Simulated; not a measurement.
An input:

```yaml
crystal:
  lattice:
    - [3.381055842, 0.0, 0.0]
    - [0.0, 3.381055842, 0.0]
    - [0.0, 0.0, 3.381055842]
  atoms:
    - { symbol: Tl, position: [0.0, 0.0, 0.0] }
hamiltonian:
  xc: blyp
  pseudopotentials:
    kind: paw
    paw:
      Tl: "pseudopotentials/Tl.paw"
basis:
  ecutwfc: 420
  fft_grid_basis: typed
kpoints:
  mp_grid: { grid: [15, 15, 15], shift: [0, 0, 0] }
magnetization:
  spin_polarized: false
scf:
  occupations: { method: fermi_dirac, width: 0.1 }
```

Output

```
Engine: dft, aarch64-unknown-linux-gnu
Pseudopotentials: kind: paw
Pseudopotential: Tl, paw, valence charge 13, recommended cutoff 420 eV (normal) 
Functional definition: BLYP
  parameter beta = 0.0042
  parameter a = 0.04918
  parameter b = 0.132
  parameter c = 0.2533
  parameter d = 0.349
  exchange = b88_x(beta = beta)
  correlation = lyp_c(a = a, b = b, c = c, d = d)
Crystal: 1 atoms, lattice volume = 38.651 Å³
Basis set: ecut = 420 eV, 739 PW (Γ), exchange–correlation on 48×48×48 points (8 copies of the dense FFT grid, shifted against one another)
Bands: 11, of which v1, the nominal top of the filled ones, is band 7 counted from 1 (6 counted from 0)
Symmetry: 48 space group operations
Space group: Pm-3m (ITA 221), of the structure as read, at distance tolerance 3.4e-5 Å
k-points: 120 of 3375
Non-local potential: Tl, projectors of the file, l = 0: 2, l = 1: 2, l = 2: 2, l = 3: 1
PAW form: soft (Blöchl's): semilocal exchange-correlation on the pseudo side does not see the compensation charge
PAW frozen core: Tl, regenerated for the run's functional, and the local potential with it (the file was generated under x = pbe(κ = 0.804, μ = 0.2195149727645171), c = pbe(β = 0.06672455060314922))
PAW one-centre angular grid: Tl, 590 points (default); XC on 64 Gauss nodes
Initial density: superposition of atomic densities (neutral atoms: chi_scale 0, normalization atom), corrected by the library's trained network
Initial wavefunctions: pseudopotential atomic-orbital guess
Functional: x = b88, c = lyp
SCF iter   1: F=—  HF=-11471.989811 eV  |F-HF|=—  |Δ(HF+E_count)|=         —  Δρ=4.63e-3  dr2=5.96e-3  ethr=1.77e-3  ⟨swp⟩=5.5  Hψ=8342  notcnv=0
SCF iter   2: F=—  HF=-11471.988172 eV  |F-HF|=—  |Δ(HF+E_count)|=   1.64e-3  Δρ=2.16e-3  dr2=1.58e-3  ethr=4.58e-5  ⟨swp⟩=2.0  Hψ=2997  notcnv=0
SCF iter   3: F=—  HF=-11471.988278 eV  |F-HF|=—  |Δ(HF+E_count)|=   1.06e-4  Δρ=3.18e-4  dr2=5.10e-5  ethr=1.21e-5  ⟨swp⟩=2.4  Hψ=2088  notcnv=0
SCF iter   4: F=—  HF=-11471.988330 eV  |F-HF|=—  |Δ(HF+E_count)|=   5.24e-5  Δρ=4.29e-5  dr2=6.74e-7  ethr=3.92e-7  ⟨swp⟩=2.0  Hψ=1489  notcnv=0
iter 5 did not close the SCF: its close was put off for the readings that it lacked (scf_convergence_deferred on its scf_iter line)
SCF iter   5: F=-11471.988330 eV  HF=-11471.988330 eV  |F-HF|=5.92e-8  |Δ(HF+E_count)|=   6.91e-8  Δρ=2.18e-5  dr2=9.65e-8  ethr=5.19e-9  ⟨swp⟩=2.0  Hψ=2072  notcnv=0
SCF iter   6: F=-11471.988330 eV  HF=-11471.988330 eV  |F-HF|=2.00e-9  |Δ(HF+E_count)|=   8.86e-8  Δρ=2.59e-6  dr2=3.22e-9  ethr=7.43e-10  ⟨swp⟩=1.0  Hψ=3900  notcnv=0
SCF 1 converged in 6 iterations: F = -11471.988330 eV  dr2 = 3.22e-9
SCF converged after 6 iterations
Free energy (F): -11471.988330 eV
Harris-Foulkes:  -11471.988330 eV  (|F-HF|=2.00e-9)
Internal energy: -11471.963547 eV  (E = F + TS)
E sigma→0 (E₀):  -11471.975939 eV
Entropy (-TS):   -0.024784 eV (-24.784 meV/atom)
Fermi energy:    7.287002 eV
--- Per-component energies (eV) ---
  E_band       = -34.088655
  E_kinetic    = 332.084906
  E_local      = -1080.274282  (includes V_loc(G=0)·N_el)
  E_nonlocal   = 315.463307
  E_hartree    = 403.398777
  E_xc         = -227.506828
  E_vxc        = -138.341756  (∫ρ·V_xc dr)
  E_paw        = -10193.901825  (= ΣΔE_a)
  E_vpaw       = -269.820265  (= ΣTr[D̂ρ^β])
  E_aug_tail   = 0.000030  (compensation charges beyond the density's cutoff)
  E_ewald      = -1021.082980
  E_core_change = -0.144651  (= ΣΔE_core)
  E_smearing   = -0.024784  (= −TS)
  E_closure    = 0.000000  (closes the sum)
  Σ components = -11471.988330   (vs F -11471.988330, Δ=0.00e0)
```

Timing: the run behind this needed 1.2 s (wall time) on 2 threads (processor not recorded). The program was a development build.
